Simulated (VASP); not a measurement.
# BaO in VASP: relaxation of the atoms with PBE

Aim: the relaxation of the atoms of BaO with PBE.

Everything below comes from runs of VASP 6.6.1. Logs are shortened: lines on timing, memory, paths and dates and some standing lists are left out, and cuts for length are marked.

**1. The slab as given**

The cell holds a slab with vacuum, 10 atoms: a = 3.903 Å, b = 5.520 Å, c = 21.806 Å, α = 90.00°, β = 90.00°, γ = 90.00°.

The cell was built by a generator and needn't be a form met in nature.

**2. Relaxation of the atoms, PBE**

Contents of INCAR:

```
  ALGO = Fast
  DIPOL = 0.5 0.5 0.500
  EDIFF = 1E-6
  EDIFFG = -0.01
  ENCUT = 520
  GGA = PE
  IBRION = 2
  IDIPOL = 3
  ISIF = 2
  ISMEAR = 0
  KPAR = 4
  LASPH = True
  LCHARG = False
  LDIPOL = True
  LREAL = False
  LWAVE = False
  NELM = 120
  NSW = 90
  PREC = Accurate
  SIGMA = 0.03
```

Contents of KPOINTS:

```
k-points
0
Gamma
  7 5 1
```

Contents of POSCAR:

```
BaO
1.0
    3.9032294000      0.0000000000      0.0000000000
    0.0000000000      5.5200000000      0.0000000000
    0.0000000000      0.0000000000     21.8065000000
Ba O
5 5
Direct
    0.0000000000      0.0000000000      0.3210052000
    0.5000000000      0.5000000000      0.4105014600
    1.0000000000      1.0000000000      0.4999977100
    0.5000000000      0.5000000000      0.5894939600
    1.0000000000      1.0000000000      0.6789948000
    0.0000000000      0.5000000000      0.3210052000
    0.5000000000      0.0000000000      0.4105014600
    0.0000000000      0.5000000000      0.4999977100
    0.5000000000      0.0000000000      0.5894939600
    0.0000000000      0.5000000000      0.6789948000
```

Potentials or basis: VASP PAW PBE potentials, release 64 (Ba_sv, O).

On the command line:

```
$ cat potpaw_PBE.64/Ba_sv/POTCAR potpaw_PBE.64/O/POTCAR > POTCAR
$ mpirun -np 4 vasp_std > vasp.out
```

OUTCAR:

```text
EDIFF = 1E-6
   EDIFFG = -0.01
   ENCUT = 520
   GGA = PE
   IBRION = 2
   ISIF = 2
   ISMEAR = 0
   LASPH = True
   LREAL = False
   NELM = 120
   NSW = 90
   PREC = Accurate

 ion  position               nearest neighbor table
   1  0.000  0.000  0.321-   7 2.76   7 2.76   6 2.76   6 2.76   3 3.90   2 3.90   2 3.90   2 3.90
                             2 3.90
   2  0.500  0.500  0.411-   8 2.76   8 2.76   6 2.76   6 2.76   7 2.76   7 2.76   4 3.90   3 3.90
                             3 3.90   3 3.90   3 3.90   1 3.90   1 3.90   1 3.90   1 3.90
   3  0.000  0.000  0.500-   9 2.76   9 2.76   7 2.76   7 2.76   8 2.76   8 2.76   1 3.90   4 3.90
                             4 3.90   4 3.90   4 3.90   2 3.90   2 3.90   2 3.90   2 3.90   5 3.90
   4  0.500  0.500  0.589-   8 2.76   8 2.76   9 2.76   9 2.76  10 2.76  10 2.76   2 3.90   3 3.90
                             3 3.90   3 3.90   3 3.90   5 3.90   5 3.90   5 3.90   5 3.90
   5  0.000  0.000  0.679-  10 2.76  10 2.76   9 2.76   9 2.76   4 3.90   4 3.90   4 3.90   4 3.90
                             3 3.90
   6  0.000  0.500  0.321-   2 2.76   2 2.76   1 2.76   1 2.76
   7  0.500  0.000  0.411-   3 2.76   3 2.76   1 2.76   1 2.76   2 2.76   2 2.76
   8  0.000  0.500  0.500-   4 2.76   4 2.76   2 2.76   2 2.76   3 2.76   3 2.76
   9  0.500  0.000  0.589-   3 2.76   3 2.76   4 2.76   4 2.76   5 2.76   5 2.76
  10  0.000  0.500  0.679-   5 2.76   5 2.76   4 2.76   4 2.76

  LATTYP: Found a simple orthorhombic cell.
 ALAT       =     3.9032294000
 B/A-ratio  =     1.4142135740
 C/A-ratio  =     5.5867841127

  Lattice vectors:

 A1 = (   3.9032294000,   0.0000000000,   0.0000000000)
 A2 = (   0.0000000000,   5.5200000000,   0.0000000000)
 A3 = (   0.0000000000,   0.0000000000,  21.8065000000)

Analysis of symmetry for initial positions (statically):
=====================================================================
 Subroutine PRICEL returns:
 Original cell was already a primitive cell.

 Routine SETGRP: Setting up the symmetry group for a
 simple orthorhombic supercell.

 Subroutine GETGRP returns: Found  8 space group operations
 (whereof  8 operations were pure point group operations)
 out of a pool of  8 trial point group operations.

The static configuration has the point symmetry D_2h.

Analysis of symmetry for dynamics (positions and initial velocities):
=====================================================================
 Subroutine PRICEL returns:
 Original cell was already a primitive cell.

 Routine SETGRP: Setting up the symmetry group for a
 simple orthorhombic supercell.

 Subroutine GETGRP returns: Found  8 space group operations
 (whereof  8 operations were pure point group operations)
 out of a pool of  8 trial point group operations.

The dynamic configuration has the point symmetry D_2h.

 Subroutine INISYM returns: Found  8 space group operations
 (whereof  8 operations are pure point group operations),
 and found     1 'primitive' translations

----------------------------------------------------------------------------------------

                                     Primitive cell

  volume of cell :     469.8391

  direct lattice vectors                    reciprocal lattice vectors
     3.903229400  0.000000000  0.000000000     0.256198111  0.000000000  0.000000000
     0.000000000  5.520000000  0.000000000     0.000000000  0.181159420  0.000000000
     0.000000000  0.000000000 21.806500000     0.000000000  0.000000000  0.045857886

  length of vectors
     3.903229400  5.520000000 21.806500000     0.256198111  0.181159420  0.045857886

  position of ions in fractional coordinates (direct lattice)
     0.000000000  0.000000000  0.321005200
     0.500000000  0.500000000  0.410501460
     0.000000000  0.000000000  0.499997710
     0.500000000  0.500000000  0.589493960
     0.000000000  0.000000000  0.678994800
     0.000000000  0.500000000  0.321005200
     0.500000000  0.000000000  0.410501460
     0.000000000  0.500000000  0.499997710
     0.500000000  0.000000000  0.589493960
     0.000000000  0.500000000  0.678994800

  ion indices of the primitive-cell ions
   primitive index   ion index
                 1           1
                 2           2
                 3           3
                 4           4
                 5           5
                 6           6
                 7           7
                 8           8
                 9           9
                10          10

----------------------------------------------------------------------------------------

 KPOINTS: k-points

Automatic generation of k-mesh.
 Grid dimensions read from file:
 generate k-points for:    7    5    1

 Generating k-lattice:

  Cartesian coordinates                     Fractional coordinates (reciprocal lattice)
     0.036599730  0.000000000  0.000000000     0.142857143  0.000000000  0.000000000
     0.000000000  0.036231884  0.000000000     0.000000000  0.200000000  0.000000000
     0.000000000  0.000000000  0.045857886     0.000000000  0.000000000  1.000000000

  Length of vectors
     0.036599730  0.036231884  0.045857886

  Shift w.r.t. Gamma in fractional coordinates (k-lattice)
     0.000000000  0.000000000  0.000000000

 Subroutine IBZKPT returns following result:
 ===========================================

 Found     12 irreducible k-points:

 Following reciprocal coordinates:
            Coordinates               Weight
  0.000000  0.000000  0.000000      1.000000
  0.142857  0.000000  0.000000      2.000000
  0.285714  0.000000  0.000000      2.000000
  0.428571  0.000000  0.000000      2.000000
  0.000000  0.200000  0.000000      2.000000
  0.142857  0.200000  0.000000      4.000000
  0.285714  0.200000  0.000000      4.000000
  0.428571  0.200000  0.000000      4.000000
  0.000000  0.400000  0.000000      2.000000
  0.142857  0.400000  0.000000      4.000000
  0.285714  0.400000  0.000000      4.000000
  0.428571  0.400000  0.000000      4.000000
   k-points           NKPTS =     12   k-points in BZ     NKDIM =     12   number of bands    NBANDS=     48
   number of dos      NEDOS =    301   number of ions     NIONS =     10
   total plane-waves  NPLWV = 204120
   dimension x,y,z NGX =    30 NGY =   42 NGZ =  162
   dimension x,y,z NGXF=    60 NGYF=   84 NGZF=  324
   ions per type =               5   5
   NGX,Y,Z   is equivalent  to a cutoff of  12.78, 12.65, 12.35 a.u.
   NGXF,Y,Z  is equivalent  to a cutoff of  25.56, 25.30, 24.70 a.u.
 SYSTEM =  unknown system
   PREC   = accura    normal or accurate (medium, high low for compatibility)
   ISTART =      0    job   : 0-new  1-cont  2-samecut
   ICHARG =      2    charge: 1-file 2-atom 10-const
   ISPIN  =      1    spin polarized calculation?
   LNONCOLLINEAR =      F non collinear calculations
   LSORBIT =      F    spin-orbit coupling
   LASPH  =      T    aspherical Exc in radial PAW
   ENCUT  =  520.0 eV  38.22 Ry    6.18 a.u.   7.26 10.26 40.55*2*pi/ulx,y,z
   NELM   =    120;   NELMIN=  2; NELMDL= -5     # of ELM steps
   EDIFF  = 0.1E-05   stopping-criterion for ELM
   LREAL  =      F    real-space projection
   EDIFFG = -.1E-01   stopping-criterion for IOM
   NSW    =     90    number of steps for IOM
   IBRION =      2    ionic relax: 0-MD 1-quasi-New 2-CG
   NFREE  =      1    steps in history (QN), initial steepest desc. (CG)
   ISIF   =      2    stress and relaxation
   ISYM   =      2    0-nonsym 1-usesym 2-fastsym
   POTIM  = 0.5000    time-step for ionic-motion
   TEBEG  =    0.0;   TEEND  =   0.0 temperature during run
   PSTRESS=    0.0 pullay stress
   NELECT =      80.0000    total number of electrons
   NUPDOWN=      -1.0000    fix difference up-down
   EMIN   =  10.00;   EMAX   =-10.00  energy-range for DOS
   EFERMI =   0.00;   METHOD = LEGACY
   ISMEAR =     0;   SIGMA  =   0.03  broadening in eV -4-tet -1-fermi 0-gaus
   EFERMI_NEDOS =   21; number of points for ismear=-14 and -15
   IALGO  =     68    algorithm
   IMIX   =      4    mixing-type and parameters
     AMIX     =   0.40;   BMIX     =  1.00
     AMIX_MAG =   1.60;   BMIX_MAG =  1.00
  volume/ion in A,a.u.               =      46.98       317.06
  Fermi-wavevector in a.u.,A,eV,Ry     =   0.907378  1.714697 11.202161  0.823336
  Thomas-Fermi vector in A             =   2.031179
   LORBIT       =      0    0 simple, 1 ext, 2 COOP (PROOUT), +10 PAW based schemes
   GGA     = PE    functional components
   LHFCALC =     F    Hartree Fock is set to
   AEXX    =    0.0000 exact exchange contribution
   IVDW    =     0    specifies the selected vdW correction
   LEPSILON=     F    determine dielectric tensor
   LRPA    =     F    only Hartree local field effects (RPA)
 conjugate gradient relaxation of ions
 non-spin polarized calculation
 RMM-DIIS sequential band-by-band and
 Gauss-broadening in eV      SIGMA  =   0.03
  energy-cutoff  :      520.00
  volume of cell :      469.84
 maximum number of plane-waves:     12671
 NGX is ok and might be reduce to    30
   NGX = 15   NGY = 21   NGZ = 81

--------------------------------------- Ionic step        1  -------------------------------------------

 number of electron      79.9999991 magnetization

 Free energy of the ion-electron system (eV)
  ---------------------------------------------------
  ext. energy  EPLUGINS =         0.00000000
  ---------------------------------------------------
  free energy    TOTEN  =       -56.42214566 eV

  energy without entropy =      -56.42214566  energy(sigma->0) =      -56.42214566

------------------------ aborting loop because EDIFF is reached ----------------------------------------

 vacuum level on the upper side and lower side of the slab       (xc-potential included)         0.002        -0.019

  FORCE on cell =-STRESS in cart. coord.  units (eV):
  Direction    XX          YY          ZZ          XY          YZ          ZX
  --------------------------------------------------------------------------------------
  -------------------------------------------------------------------------------------
  Total        4.4907804     -5.4658987     -0.9403115      0.0000000      0.0000000      0.0000000
  in kB       15.3138111    -18.6390187     -3.2065144      0.0000000      0.0000000      0.0000000
  external PRESSURE =      -2.1772406 kB  Pullay stress =       0.0000000 kB
[... 113 lines left out ...]
  FREE ENERGIE OF THE ION-ELECTRON SYSTEM (eV)
  ---------------------------------------------------
  free  energy   TOTEN  =       -56.7555510059 eV

  energy  without entropy=      -56.7555510059  energy(sigma->0) =      -56.75555101

[... ionic steps 4 to 11 ...]

--------------------------------------- Ionic step       12  -------------------------------------------

 number of electron      80.0000007 magnetization

------------------------ aborting loop because EDIFF is reached ----------------------------------------
[... 83 lines left out ...]
--------------------------------------- Ionic step       14  -------------------------------------------

 number of electron      80.0000004 magnetization

 dipolmoment           0.000000      0.000000      0.002562 electrons x Angstroem

 Free energy of the ion-electron system (eV)
  ---------------------------------------------------
  ext. energy  EPLUGINS =         0.00000000
  ---------------------------------------------------
  free energy    TOTEN  =       -56.83335111 eV

  energy without entropy =      -56.83335111  energy(sigma->0) =      -56.83335111

 E-fermi :  -0.2167     XC(G=0):  -5.0482

 val. band max:       -0.4070448824   @ k =   0.4286   0.0000   0.0000
 cond. band min:       0.9755910981   @ k =   0.0000   0.0000   0.0000
 fundamental gap:      1.3826359805
 Fermi energy:        -0.2166825266

 k-point     1 :       0.0000    0.0000    0.0000
  band No.  band energies     occupation
      1     -27.5713      2.00000
      2     -27.5501      2.00000
      3     -27.3968      2.00000
      4     -25.9205      2.00000
      5     -25.8971      2.00000
      6     -16.8623      2.00000
[... 601 lines left out ...]
     47       3.5737      0.00000
     48       3.6787      0.00000

------------------------ aborting loop because EDIFF is reached ----------------------------------------

 vacuum level on the upper side and lower side of the slab       (xc-potential included)        -0.179        -0.200

  FORCE on cell =-STRESS in cart. coord.  units (eV):
  Direction    XX          YY          ZZ          XY          YZ          ZX
  --------------------------------------------------------------------------------------
  -------------------------------------------------------------------------------------
  Total        5.4268027     -4.6754605     -0.1375760     -0.0000000      0.0000000      0.0000000
  in kB       18.5056991    -15.9435805     -0.4691418     -0.0000000      0.0000000      0.0000000
  external PRESSURE =       0.6976589 kB  Pullay stress =       0.0000000 kB
[... 25 lines left out ...]
  FREE ENERGIE OF THE ION-ELECTRON SYSTEM (eV)
  ---------------------------------------------------
  free  energy   TOTEN  =       -56.8333511073 eV

  energy  without entropy=      -56.8333511073  energy(sigma->0) =      -56.83335111

 reached required accuracy - stopping structural energy minimisation

 vacuum level on the upper side and lower side of the slab         2.073         2.052
```

Run time: 19 min. Hardware: 4 MPI ranks of Intel Xeon 6975P-C (Granite Rapids), shared host; peak memory 0.65 GiB.

What came out:

```
Free energy                  : -56.8334 eV
Energy gained by relaxing    : 41.1 meV/atom
Ionic steps                  : 14
Largest force after relaxing : 0.008 eV/Å
Band gap on the k mesh       : 1.38 eV, indirect (least direct gap 1.40 eV)
```

Forces on the atoms (eV/Å):
```
Ba   0.000  0.000  0.005
Ba   0.000  0.000 -0.008
Ba   0.000  0.000  0.000
Ba   0.000  0.000  0.008
Ba   0.000  0.000 -0.005
O    0.000  0.000  0.003
O    0.000  0.000  0.000
O    0.000  0.000  0.000
O    0.000  0.000  0.000
O    0.000  0.000 -0.003
```

The path:
```
step  energy change (eV)  largest force (eV/Å)  pressure (GPa)
   1              0.0000                0.9081           -0.22
   2             -0.1771                0.6729           -0.14
   3             -0.3334                0.6240            0.20
   4             -0.3880                0.2430            0.32
   5             -0.3966                0.2475            0.39
   6             -0.4050                0.1458            0.31
   7             -0.4088                0.0456            0.20
   8             -0.4088                0.0478            0.20
   9             -0.4095                0.0326            0.19
  10             -0.4105                0.0564            0.15
  11             -0.4109                0.0293            0.13
  12             -0.4110                0.0219            0.12
  13             -0.4112                0.0125            0.10
  14             -0.4112                0.0075            0.07
```

Final structure:
```
Ba O
1.0
     3.90323    0.00000    0.00000
     0.00000    5.52000    0.00000
     0.00000    0.00000   21.80650
Ba O
5 5
Cartesian
  0.0000 0.0000 6.9542
  1.9516 2.7600 8.8322
  0.0000 0.0000 10.9032
  1.9516 2.7600 12.9742
  0.0000 0.0000 14.8523
  3.9032 2.7600 7.1427
  1.9516 0.0000 8.7186
  0.0000 2.7600 10.9032
  1.9516 0.0000 13.0878
  0.0000 2.7600 14.6638
```

Caveat: spin-orbit coupling is left out, which moves the levels of the heavy elements.
